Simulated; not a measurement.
As started on an Al site in zincblende AlAs, 64 atoms, charge −1

The calculation used DFT, PBEsol, PAW, plane waves.

Command:

```sh
dft run in.yaml --threads 8 --pin off --max-ram 118750MiB --runs-dir r --events-out ev --progress --plain --backend cuda --devices 0,
```

The input less its lattice and atoms (starting moments on atoms near the defect: 1 μB in all):

```yaml
crystal:
  symmetry: { detect: false }
kpoints:
  mp_grid: { grid: [1, 1, 1], shift: [0.25, 0.25, 0.25] }
hamiltonian:
  xc: pbesol
total_charge: -1
magnetization:
  spin_polarized: true
scf:
  occupations: { method: fermi_dirac, width: 0.01 }
relax:
  f_tol: 0.03
  max_steps: 80
  escape_saddle: false
  adjacent_minimum: "off"
output:
  forces: true
  eigenvalues: true
  populations: true
  charged_corrections: { epsilon: 10.1 }
```

Start:

```
Al As
1.0
    11.34820    0.00000    0.00000
     0.00000   11.34820    0.00000
     0.00000    0.00000   11.34820
Al As
31 33
Direct
  0.99983 0.99677 0.99890
  0.00029 0.00061 0.49883
  0.99753 0.50243 0.99902
  0.00003 0.49805 0.49929
  0.49796 0.00068 0.00193
  0.49951 0.99667 0.50032
  0.49941 0.49978 0.00152
  0.25076 0.25243 0.99749
  0.24849 0.25060 0.50009
  0.24618 0.75048 0.00092
  0.24899 0.75127 0.50068
  0.75062 0.24652 0.00002
  0.75156 0.24818 0.49996
  0.74897 0.74925 0.99923
  0.75355 0.74664 0.49987
  0.25058 0.00006 0.25054
  0.25034 0.99971 0.75020
  0.25259 0.49984 0.25076
  0.25024 0.50216 0.74993
  0.74972 0.00059 0.24953
  0.74898 0.00065 0.75042
  0.74929 0.49676 0.25238
  0.74988 0.50021 0.74742
  0.99920 0.25032 0.24991
  0.00326 0.24944 0.74909
  0.99931 0.74896 0.25051
  0.99920 0.74850 0.74728
  0.49928 0.24779 0.24954
  0.49914 0.25262 0.75179
  0.50106 0.75025 0.24755
  0.50027 0.74942 0.74987
  0.50013 0.50062 0.50060
  0.12743 0.12337 0.12493
  0.12573 0.12425 0.62725
  0.12554 0.62348 0.12749
  0.12296 0.62613 0.62179
  0.62709 0.12553 0.12804
  0.62291 0.12351 0.62339
  0.62244 0.62588 0.12476
  0.62376 0.62457 0.62779
  0.37459 0.37882 0.12631
  0.37314 0.37567 0.62501
  0.37427 0.87576 0.12491
  0.37614 0.87457 0.62254
  0.87401 0.37536 0.12734
  0.87440 0.37779 0.62559
  0.87512 0.87486 0.12666
  0.87470 0.87379 0.62356
  0.37663 0.12725 0.37286
  0.37671 0.12402 0.87240
  0.37558 0.62070 0.37338
  0.37298 0.62732 0.87834
  0.87565 0.12570 0.37831
  0.87439 0.12548 0.87459
  0.87731 0.62513 0.37402
  0.87292 0.62610 0.87536
  0.12504 0.37682 0.37375
  0.12569 0.37429 0.87523
  0.12504 0.87442 0.37399
  0.12432 0.87471 0.87766
  0.62456 0.37467 0.37270
  0.62687 0.37755 0.87775
  0.62624 0.87452 0.37381
  0.62557 0.87582 0.87781
```

Steps:

```csv
step,energy less the first (eV),largest force component (eV/Å)
start,0.000,1.653
1,-0.629,0.165
2,-0.651,0.267
3,-0.680,0.099
4,-0.683,0.024
5,-0.683,0.024
6,-0.685,0.021
7,-0.686,0.012
```

A structure on the way, about -0.63 eV from the start:

```xyz
64
Lattice="11.3482 0.0000 0.0000 0.0000 11.3482 0.0000 0.0000 0.0000 11.3482" Properties=species:S:1:pos:R:3 pbc="T T T"
Al   11.3473   11.3397   11.3431
Al   11.3338   11.3351    5.6596
Al   11.3338    5.6768   11.3469
Al    0.0098    5.6677    5.6734
Al    5.6540   11.3344    0.0111
Al    5.6756    0.0056    5.6879
Al    5.6755    5.6733    0.0213
Al    2.8213    2.8419    0.0085
Al    2.8268    2.8232    5.6988
Al    2.8218    8.5143    0.0027
Al    2.8041    8.5375    5.6921
Al    8.5171    2.8102    0.0004
Al    8.5514    2.7956    5.6727
Al    8.5129    8.5058   11.3396
Al    8.5312    8.5094    5.6549
Al    2.8338    0.0217    2.8263
Al    2.8375    0.0144    8.5175
Al    2.8479    5.6922    2.8222
Al    2.8082    5.6897    8.5550
Al    8.5023   11.3446    2.8237
Al    8.5019    0.0097    8.5074
Al    8.5492    5.6587    2.7947
Al    8.5205    5.6419    8.5055
Al    0.0076    2.8387    2.8196
Al    0.0077    2.8280    8.5071
Al   11.3396    8.5088    2.8273
Al   11.3375    8.5090    8.4962
Al    5.6797    2.8151    2.8316
Al    5.6780    2.8058    8.5536
Al    5.6927    8.5326    2.7843
Al    5.6500    8.5214    8.5208
As    5.6225    5.6660    5.6833
As    1.4101    1.4195    1.4110
As    1.4028    1.3999    7.0958
As    1.4118    7.0990    1.4150
As    1.4152    7.0941    7.1040
As    7.0927    1.4093    1.4128
As    7.0957    1.4295    7.0950
As    7.1122    7.0935    1.4117
As    7.1330    7.1376    7.1450
As    4.2577    4.2534    1.4245
As    4.1882    4.1969    7.2320
As    4.2377    9.9415    1.4178
As    4.2484    9.9443    7.0887
As    9.9493    4.2401    1.3927
As    9.9429    4.2501    7.0881
As    9.9286    9.9324    1.4134
As    9.9147    9.9303    7.0978
As    4.2587    1.4277    4.2633
As    4.2489    1.4139    9.9587
As    4.2058    7.2132    4.1997
As    4.2524    7.0991    9.9498
As    9.9519    1.4086    4.2396
As    9.9329    1.4140    9.9243
As    9.9388    7.0866    4.2470
As    9.9257    7.0924    9.9215
As    1.4353    4.2549    4.2554
As    1.3969    4.2493    9.9481
As    1.4174    9.9436    4.2404
As    1.4158    9.9307    9.9259
As    7.2097    4.2096    4.2021
As    7.0943    4.2489    9.9511
As    7.0862    9.9331    4.2549
As    7.0987    9.9322    9.9312
```

End:

```
Al As
1.0
    11.34820    0.00000    0.00000
     0.00000   11.34820    0.00000
     0.00000    0.00000   11.34820
Al As
31 33
Direct
  0.00068 0.99987 0.99997
  0.99688 0.99861 0.49876
  0.99688 0.49862 0.99867
  0.00081 0.50049 0.50062
  0.49905 0.99963 0.99968
  0.50043 0.00103 0.50022
  0.50043 0.50007 0.00111
  0.25116 0.25045 0.00137
  0.25006 0.24717 0.50282
  0.24978 0.74933 0.00051
  0.24968 0.75260 0.49933
  0.75092 0.24859 0.00130
  0.75174 0.24977 0.49834
  0.75065 0.74930 0.99861
  0.74996 0.74789 0.49668
  0.25113 0.00113 0.25059
  0.24968 0.00038 0.74947
  0.24996 0.50267 0.24732
  0.24971 0.49909 0.75267
  0.75098 0.00120 0.24868
  0.75068 0.99838 0.74946
  0.75176 0.49818 0.24998
  0.74993 0.49654 0.74792
  0.00188 0.25095 0.25109
  0.00025 0.24891 0.75048
  0.00025 0.75033 0.24910
  0.99997 0.74821 0.74838
  0.50418 0.25237 0.25257
  0.50274 0.24322 0.75472
  0.50280 0.75464 0.24341
  0.49785 0.74895 0.74905
  0.47829 0.50749 0.50728
  0.12570 0.12531 0.12550
  0.12214 0.12257 0.62454
  0.12215 0.62443 0.12269
  0.12805 0.62452 0.62471
  0.62426 0.12491 0.12504
  0.62762 0.12453 0.62466
  0.62761 0.62445 0.12473
  0.62686 0.62608 0.62611
  0.37669 0.37527 0.12675
  0.36901 0.36192 0.64179
  0.37422 0.87721 0.12312
  0.37522 0.87617 0.62481
  0.87613 0.37409 0.12530
  0.87675 0.37374 0.62456
  0.87513 0.87496 0.12409
  0.87367 0.87242 0.62425
  0.37665 0.12653 0.37540
  0.37416 0.12301 0.87737
  0.36885 0.64186 0.36201
  0.37525 0.62464 0.87625
  0.87614 0.12518 0.37424
  0.87510 0.12394 0.87510
  0.87672 0.62444 0.37392
  0.87358 0.62408 0.87253
  0.12842 0.37630 0.37647
  0.12402 0.37465 0.87694
  0.12400 0.87679 0.37485
  0.12483 0.87409 0.87425
  0.62954 0.37753 0.37778
  0.62586 0.37384 0.87645
  0.62590 0.87638 0.37399
  0.62448 0.87422 0.87440
```

The calculation finished and met its thresholds.

Time: 15 s of wall time on one NVIDIA GB300 with 8 processor threads, on a host shared with other runs; peak host memory 2.1 GiB.

Question: How much energy did the relaxation gain, and which atom moved most?

Answer: 0.69 eV in 7 steps, from a start with small random displacements; atom 51 (As) moved 0.28 Å, the median atom 0.04 Å (drift of the whole cell removed).

The moment started at 1 μB and ended at 1.0 μB; no other spin state is shown. The one k point has no symmetry partners, which can distort the end along one axis.
